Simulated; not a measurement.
The elements of this relaxed trial crystal are hidden behind letters.

```
lattice vectors (Å)
   1.8656    1.0771    9.4755
  -1.8656    1.0771    9.4755
   0.0000   -2.1542    9.4755
fractional positions
X 0.1903 0.1903 0.1903
X 0.8097 0.8097 0.8097
X 0.0000 0.0000 0.0000
Z 0.6104 0.6104 0.6104
Z 0.3896 0.3896 0.3896
```

Theory: DFT PBE, scalar-relativistic, plane waves, PAW. Plane waves to 420 eV, a 12×12×12 mesh through Γ for the 5-atom cell and 0.10 eV Gaussian smearing; no spin polarisation.

* Space group: R-3m (No. 166)
* Conventional cell: a = 3.731 Å, c = 28.426 Å
* Volume per atom: 22.85 Å³
* Density: 5.56 g/cm³
* Energy over the elements: −0.02 eV/atom
* Gap on the 12×12×12 mesh of the 5-atom cell: 0 eV (a metal)

Energies are uncorrected and count from the elements' standard states at the same level.

Q: X is a p-block element of period 4 and Z is a p-block element of period 4. Which elements are they?

A: X = As, Z = Se, so the formula is As3Se2. Density times volume gives a mean mass of 5.56 × 22.85/1.6605 = 76.5 u per atom, and this set has 76.5 u. As on a site of symmetry 3m has 3 As at 2.54 Å; As on a site of symmetry -3m has 6 Se at 2.68 Å; Se is surrounded by 3 As at 2.68 Å. Other sets within the hints have nearly the same mass, so mass alone doesn't settle it; this one was computed.

An odd number of electrons in the primitive cell allows no gap without spin; a larger cell or a magnetic state could open one. The cell is a metal run without spin; a magnetic state may lie lower. Symmetry constrained the relaxation, so the result can be a saddle point. Another cell of the same search, in C2/m, lies 30 meV/atom lower, so this cell isn't the stable form at this level.

Time and hardware: 3 of the runs behind this (PBE cell relaxation; inputs of 5 to 10 atoms) needed 85 s to 16 min of wall time each, on 1 to 4 threads of AMD EPYC (Zen 3). Launch command of the longest: `dft run input.yaml --threads 1 --pin off --max-ram 2560MiB --backend cpu --events-out ev --progress --plain --runs-dir out`. The hosts were shared with other jobs. The program was a development build.
